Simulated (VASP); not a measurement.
# SnGe2 (Fm-3m) in VASP: notebook, part 2 of 2

VASP 6.6.1. The steps go on from the part before.

## 3. Single point, PBEsol

This run uses another cell than the first one, of 22.14 Å³/atom, 0.911 times its volume.

Input file INCAR:

```
SYSTEM = SnGe2
PREC = Accurate ; ENCUT = 520
EDIFF = 1E-7 ; ISMEAR = 0
SIGMA = 0.05 ; LREAL = .FALSE.
LASPH = .TRUE. ; NELM = 100
ALGO = Normal ; ISIF = 2
LWAVE = .FALSE. ; LCHARG = .FALSE.
GGA = PS ; NBANDS = 28
```

Input file KPOINTS:

```
Automatic mesh
0
G
  6 6 6
  0 0 0
```

Input file POSCAR:

```
SnGe2
1.0
    0.0000000000      3.2141089486      3.2141089486
    3.2141089486      0.0000000000      3.2141089486
    3.2141089486      3.2141089486      0.0000000000
Sn Ge
1 2
Direct
    0.0000000000      0.0000000000      0.0000000000
    0.2500000000      0.2500000000      0.2500000000
    0.7500000000      0.7500000000      0.7500000000
```

Potentials or basis: VASP PAW PBE potentials, release 64 (Sn_d, Ge_d).

Started as:

```bash
cat potpaw_PBE.64/Sn_d/POTCAR potpaw_PBE.64/Ge_d/POTCAR > POTCAR
mpirun -np 1 vasp_std > vasp.out
```

OUTCAR:

```text
SYSTEM = SnGe2
   PREC = Accurate
   ENCUT = 520
   EDIFF = 1E-7
   ISMEAR = 0
   LREAL = .FALSE.
   LASPH = .TRUE.
   NELM = 100
   ISIF = 2
   GGA = PS

 ion  position               nearest neighbor table
   1  0.000  0.000  0.000-   3 2.78   3 2.78   3 2.78   2 2.78   3 2.78   2 2.78   2 2.78   2 2.78

   2  0.250  0.250  0.250-   1 2.78   1 2.78   1 2.78   1 2.78
   3  0.750  0.750  0.750-   1 2.78   1 2.78   1 2.78   1 2.78

  LATTYP: Found a face centered cubic cell.
 ALAT       =     6.4282178972

  Lattice vectors:

 A1 = (   0.0000000000,   3.2141089486,   3.2141089486)
 A2 = (   3.2141089486,   0.0000000000,   3.2141089486)
 A3 = (   3.2141089486,   3.2141089486,   0.0000000000)

Analysis of symmetry for initial positions (statically):
=====================================================================
 Subroutine PRICEL returns:
 Original cell was already a primitive cell.

 Routine SETGRP: Setting up the symmetry group for a
 face centered cubic supercell.

 Subroutine GETGRP returns: Found 48 space group operations
 (whereof 48 operations were pure point group operations)
 out of a pool of 48 trial point group operations.

The static configuration has the point symmetry O_h .

Analysis of symmetry for dynamics (positions and initial velocities):
=====================================================================
 Subroutine PRICEL returns:
 Original cell was already a primitive cell.

 Routine SETGRP: Setting up the symmetry group for a
 face centered cubic supercell.

 Subroutine GETGRP returns: Found 48 space group operations
 (whereof 48 operations were pure point group operations)
 out of a pool of 48 trial point group operations.

The dynamic configuration has the point symmetry O_h .

 Subroutine INISYM returns: Found 48 space group operations
 (whereof 48 operations are pure point group operations),
 and found     1 'primitive' translations

[... 107 lines left out ...]
     AMIX_MAG =   1.60;   BMIX_MAG =  1.00
  volume/ion in A,a.u.               =      22.14       149.38
  Fermi-wavevector in a.u.,A,eV,Ry     =   1.405251  2.655540 26.867850  1.974731
  Thomas-Fermi vector in A             =   2.527731
   LORBIT       =      0    0 simple, 1 ext, 2 COOP (PROOUT), +10 PAW based schemes
   GGA     = PS    functional components
   LHFCALC =     F    Hartree Fock is set to
   AEXX    =    0.0000 exact exchange contribution
   IVDW    =     0    specifies the selected vdW correction
   LEPSILON=     F    determine dielectric tensor
   LRPA    =     F    only Hartree local field effects (RPA)
 non-spin polarized calculation
 Gauss-broadening in eV      SIGMA  =   0.05
  energy-cutoff  :      520.00
  volume of cell :       66.41
 maximum number of plane-waves:      1820
 NGX is ok and might be reduce to    36
   NGX = 17   NGY = 17   NGZ = 17

 number of electron      42.0000034 magnetization

 Free energy of the ion-electron system (eV)
  ---------------------------------------------------
  ext. energy  EPLUGINS =         0.00000000
  ---------------------------------------------------
  free energy    TOTEN  =       -12.85571026 eV

  energy without entropy =      -12.84837722  energy(sigma->0) =      -12.85204374

 E-fermi :   6.9754     XC(G=0): -10.7332

 val. band max:        6.7412413503   @ k =   0.1667   0.0000   0.0000
 cond. band min:       6.9767312947   @ k =   0.3333   0.1667   0.0000
 fundamental gap:      0.2354899444
 Fermi energy:         6.9753802941

 k-point     1 :       0.0000    0.0000    0.0000
  band No.  band energies     occupation
      1     -17.7216      2.00000
      2     -17.7216      2.00000
      3     -17.7068      2.00000
      4     -17.7068      2.00000
      5     -17.7068      2.00000
      6     -17.6778      2.00000
[... 485 lines left out ...]
     27      13.8837      0.00000
     28      16.3192      0.00000

------------------------ aborting loop because EDIFF is reached ----------------------------------------

  FORCE on cell =-STRESS in cart. coord.  units (eV):
  Direction    XX          YY          ZZ          XY          YZ          ZX
  --------------------------------------------------------------------------------------
  -------------------------------------------------------------------------------------
  Total        3.4250800      3.4250800      3.4250800      0.0000000      0.0000000      0.0000000
  in kB       82.6360461     82.6360461     82.6360461      0.0000000      0.0000000      0.0000000
  external PRESSURE =      82.6360461 kB  Pullay stress =       0.0000000 kB

 VOLUME and BASIS-vectors are now :
 -----------------------------------------------------------------------------
  energy-cutoff  :      520.00
  volume of cell :       66.41
      direct lattice vectors                 reciprocal lattice vectors
     0.000000000  3.214108949  3.214108949    -0.155564111  0.155564111  0.155564111
     3.214108949  0.000000000  3.214108949     0.155564111 -0.155564111  0.155564111
     3.214108949  3.214108949  0.000000000     0.155564111  0.155564111 -0.155564111

 POSITION                                       TOTAL-FORCE (eV/Angst)
 -----------------------------------------------------------------------------------
      0.00000      0.00000      0.00000        -0.000000      0.000000     -0.000000
      1.60705      1.60705      1.60705        -0.000000      0.000000      0.000000
      4.82116      4.82116      4.82116         0.000000     -0.000000     -0.000000
 -----------------------------------------------------------------------------------
    total drift:                                0.000000      0.000000      0.000000

  FREE ENERGIE OF THE ION-ELECTRON SYSTEM (eV)
  ---------------------------------------------------
  free  energy   TOTEN  =       -12.8557102622 eV

  energy  without entropy=      -12.8483772188  energy(sigma->0) =      -12.85204374
```

Run time: 16 s. Hardware: 1 thread of Intel Xeon 6975P-C (Granite Rapids), shared host; peak memory 0.2 GiB.

What came out:

* Free energy: -12.8557 eV
* Pressure: 8.3 GPa
* Band gap on the k mesh: none (metal or under the smearing width)

Levels at points of the mesh, in eV from the Fermi level:
```csv
k point,band 19,band 20,band 21,band 22,band 23,band 24
"(0.00, 0.00, 0.00)",-1.40,-1.40,-1.03,-0.72,-0.72,-0.72
"(0.50, 0.00, 0.00)",-2.70,-2.70,-0.65,-0.56,-0.56,4.71
"(0.50, 0.50, 0.00)",-4.59,-4.59,-0.94,3.91,3.91,5.11
```

Caveat: the PAW data sets were made with another functional, which shifts forces and pressure a little.

## 4. Single point, PBEsol

Input file INCAR:

```
SYSTEM = SnGe2
ALGO = Fast
EDIFF = 1E-6
ENCUT = 520
GGA = PS
ISIF = 2
ISMEAR = -1
LASPH = .True.
LCHARG = .False.
LREAL = .False.
LWAVE = .False.
NBANDS = 28
NELM = 80
PREC = Accurate
SIGMA = 0.15
```

Input file KPOINTS:

```
k-points
0
Gamma
  12 12 12
  0 0 0
```

Input file POSCAR:

```
SnGe2
1.0
    0.0000000000      3.3155000000      3.3155000000
    3.3155000000      0.0000000000      3.3155000000
    3.3155000000      3.3155000000      0.0000000000
Sn Ge
1 2
Direct
    0.0000000000      0.0000000000      0.0000000000
    0.2500000000      0.2500000000      0.2500000000
    0.7500000000      0.7500000000      0.7500000000
```

Potentials or basis: VASP PAW PBE potentials, release 64 (Sn_d, Ge_d).

Started as:

```bash
cat potpaw_PBE.64/Sn_d/POTCAR potpaw_PBE.64/Ge_d/POTCAR > POTCAR
mpirun -np 1 vasp_std > vasp.out
```

OUTCAR:

```text
SYSTEM = SnGe2
   EDIFF = 1E-6
   ENCUT = 520
   GGA = PS
   ISIF = 2
   ISMEAR = -1
   LASPH = .True.
   LREAL = .False.
   NELM = 80
   PREC = Accurate

 ion  position               nearest neighbor table
   1  0.000  0.000  0.000-   3 2.87   3 2.87   3 2.87   2 2.87   3 2.87   2 2.87   2 2.87   2 2.87

   2  0.250  0.250  0.250-   1 2.87   1 2.87   1 2.87   1 2.87
   3  0.750  0.750  0.750-   1 2.87   1 2.87   1 2.87   1 2.87

  LATTYP: Found a face centered cubic cell.
 ALAT       =     6.6310000000

  Lattice vectors:

 A1 = (   0.0000000000,   3.3155000000,   3.3155000000)
 A2 = (   3.3155000000,   0.0000000000,   3.3155000000)
 A3 = (   3.3155000000,   3.3155000000,   0.0000000000)

Analysis of symmetry for initial positions (statically):
=====================================================================
 Subroutine PRICEL returns:
 Original cell was already a primitive cell.

 Routine SETGRP: Setting up the symmetry group for a
 face centered cubic supercell.

 Subroutine GETGRP returns: Found 48 space group operations
 (whereof 48 operations were pure point group operations)
 out of a pool of 48 trial point group operations.

The static configuration has the point symmetry O_h .

Analysis of symmetry for dynamics (positions and initial velocities):
=====================================================================
 Subroutine PRICEL returns:
 Original cell was already a primitive cell.

 Routine SETGRP: Setting up the symmetry group for a
 face centered cubic supercell.

 Subroutine GETGRP returns: Found 48 space group operations
 (whereof 48 operations were pure point group operations)
 out of a pool of 48 trial point group operations.

The dynamic configuration has the point symmetry O_h .

 Subroutine INISYM returns: Found 48 space group operations
 (whereof 48 operations are pure point group operations),
 and found     1 'primitive' translations

[... 113 lines left out ...]
   IALGO  =     68    algorithm
   IMIX   =      4    mixing-type and parameters
     AMIX     =   0.40;   BMIX     =  1.00
     AMIX_MAG =   1.60;   BMIX_MAG =  1.00
  volume/ion in A,a.u.               =      24.30       163.97
  Fermi-wavevector in a.u.,A,eV,Ry     =   1.362277  2.574331 25.249689  1.855800
  Thomas-Fermi vector in A             =   2.488781
   LORBIT       =      0    0 simple, 1 ext, 2 COOP (PROOUT), +10 PAW based schemes
   GGA     = PS    functional components
   LHFCALC =     F    Hartree Fock is set to
   AEXX    =    0.0000 exact exchange contribution
   IVDW    =     0    specifies the selected vdW correction
   LEPSILON=     F    determine dielectric tensor
   LRPA    =     F    only Hartree local field effects (RPA)
 non-spin polarized calculation
 RMM-DIIS sequential band-by-band and
  energy-cutoff  :      520.00
  volume of cell :       72.89
 maximum number of plane-waves:      1989
   NGX = 17   NGY = 17   NGZ = 17

 number of electron      41.9999979 magnetization

 Free energy of the ion-electron system (eV)
  ---------------------------------------------------
  ext. energy  EPLUGINS =         0.00000000
  ---------------------------------------------------
  free energy    TOTEN  =       -13.11511642 eV

  energy without entropy =      -12.99586299  energy(sigma->0) =      -13.05548971

 E-fermi :   6.0112     XC(G=0): -10.2911

 val. band max:        5.9844688357   @ k =   0.1667   0.1667   0.0000
 cond. band min:       6.0142901870   @ k =  -0.4167   0.2500   0.0000
 fundamental gap:      0.0298213512
 Fermi energy:         6.0112219893

 k-point     1 :       0.0000    0.0000    0.0000
  band No.  band energies     occupation
      1     -18.7126      2.00000
      2     -18.7126      2.00000
      3     -18.7025      2.00000
      4     -18.7025      2.00000
      5     -18.7025      2.00000
      6     -18.6816      2.00000
[... 733 lines left out ...]
     27      12.7189      0.00000
     28      14.0164      0.00000

 [... further k-points ...]

------------------------ aborting loop because EDIFF is reached ----------------------------------------

  FORCE on cell =-STRESS in cart. coord.  units (eV):
  Direction    XX          YY          ZZ          XY          YZ          ZX
  --------------------------------------------------------------------------------------
  -------------------------------------------------------------------------------------
  Total        0.5364557      0.5364557      0.5364557      0.0000000      0.0000000      0.0000000
  in kB       11.7914543     11.7914543     11.7914543      0.0000000      0.0000000      0.0000000
  external PRESSURE =      11.7914543 kB  Pullay stress =       0.0000000 kB

 VOLUME and BASIS-vectors are now :
 -----------------------------------------------------------------------------
  energy-cutoff  :      520.00
  volume of cell :       72.89
      direct lattice vectors                 reciprocal lattice vectors
     0.000000000  3.315500000  3.315500000    -0.150806816  0.150806816  0.150806816
     3.315500000  0.000000000  3.315500000     0.150806816 -0.150806816  0.150806816
     3.315500000  3.315500000  0.000000000     0.150806816  0.150806816 -0.150806816

 POSITION                                       TOTAL-FORCE (eV/Angst)
 -----------------------------------------------------------------------------------
      0.00000      0.00000      0.00000         0.000000      0.000000      0.000000
      1.65775      1.65775      1.65775         0.000000      0.000000      0.000000
      4.97325      4.97325      4.97325        -0.000000     -0.000000     -0.000000
 -----------------------------------------------------------------------------------
    total drift:                                0.000000      0.000000      0.000000

  FREE ENERGIE OF THE ION-ELECTRON SYSTEM (eV)
  ---------------------------------------------------
  free  energy   TOTEN  =       -13.1151164237 eV

  energy  without entropy=      -12.9958629942  energy(sigma->0) =      -13.05548971
```

OSZICAR:

```text
N       E                     dE             d eps       ncg     rms          rms(c)
DAV:   1     0.341303179527E+03    0.34130E+03   -0.21325E+04  4504   0.356E+03
DAV:   2     0.441321194995E+02   -0.29717E+03   -0.29116E+03  4032   0.689E+02
DAV:   3    -0.104782398884E+02   -0.54610E+02   -0.53946E+02  4516   0.192E+02
DAV:   4    -0.131152985837E+02   -0.26371E+01   -0.26270E+01  4604   0.475E+01
DAV:   5    -0.131820692093E+02   -0.66771E-01   -0.66761E-01  5012   0.794E+00    0.279E+00
RMM:   6    -0.131353884915E+02    0.46681E-01   -0.49184E-02  5185   0.249E+00    0.159E+00
RMM:   7    -0.131149970917E+02    0.20391E-01   -0.38536E-02  5026   0.204E+00    0.142E-01
RMM:   8    -0.131147332747E+02    0.26382E-03   -0.63599E-03  5686   0.973E-01    0.694E-02
RMM:   9    -0.131150596814E+02   -0.32641E-03   -0.29718E-03  6811   0.416E-01    0.394E-02
RMM:  10    -0.131150960567E+02   -0.36375E-04   -0.38342E-04  6457   0.160E-01    0.798E-03
RMM:  11    -0.131151098449E+02   -0.13788E-04   -0.16040E-04  6915   0.884E-02    0.399E-03
RMM:  12    -0.131151134158E+02   -0.35709E-05   -0.43203E-05  5752   0.448E-02    0.290E-03
RMM:  13    -0.131151156945E+02   -0.22787E-05   -0.24890E-05  4773   0.279E-02    0.137E-03
RMM:  14    -0.131151164237E+02   -0.72921E-06   -0.93335E-06  4378   0.196E-02
   1 F= -.13115116E+02 E0= -.13055490E+02  d E =-.119253E+00
```

Wall time 74 s (1 thread of Intel Xeon 6975P-C (Granite Rapids), shared host); peak memory 0.29 GiB.

Results:

```
Free energy            : -13.1151 eV
Pressure               : 1.2 GPa
Band gap on the k mesh : none (metal or under the smearing width)
```

Levels at points of the mesh, in eV from the Fermi level:
| k point | band 17 | band 18 | band 19 | band 20 | band 21 | band 22 | band 23 | band 24 | band 25 | band 26 |
| --- | --- | --- | --- | --- | --- | --- | --- | --- | --- | --- |
| (0.00, 0.00, 0.00) | -5.63 | -1.75 | -1.27 | -1.27 | -1.27 | -0.67 | -0.67 | -0.67 | 3.17 | 3.17 |
| (0.50, 0.00, 0.00) | -9.19 | -4.71 | -2.47 | -2.47 | -0.77 | -0.46 | -0.46 | 4.07 | 5.26 | 5.26 |
| (0.50, 0.50, 0.00) | -8.36 | -7.20 | -4.19 | -4.19 | -0.85 | 3.52 | 3.52 | 4.61 | 4.62 | 6.43 |

Caveat: the PAW data sets were made with another functional, which shifts forces and pressure a little.

## 5. The runs side by side

```tsv
cell	k mesh	smearing	mesh quality	gap on the mesh (eV)	pressure (GPa)
Fm-3m, 24.3 Å³/atom	4 × 4 × 4	gaussian 0.05 eV	coarse	none	0.3
Fm-3m, 22.14 Å³/atom	6 × 6 × 6	gaussian 0.05 eV	not flagged	none	8.3
Fm-3m, 24.3 Å³/atom	12 × 12 × 12	fermi-dirac 0.15 eV	not flagged	none	1.2
```

Alike in all rows: task single point; level PBEsol; potentials or basis VASP PAW PBE potentials, release 64 (Sn_d, Ge_d); no spin polarisation; cutoff (eV) 520.

Caveats: some runs use coarse meshes; the PAW data sets were made with another functional, which shifts forces and pressure a little.

Absolute energies hang on the potentials; compare differences alone.
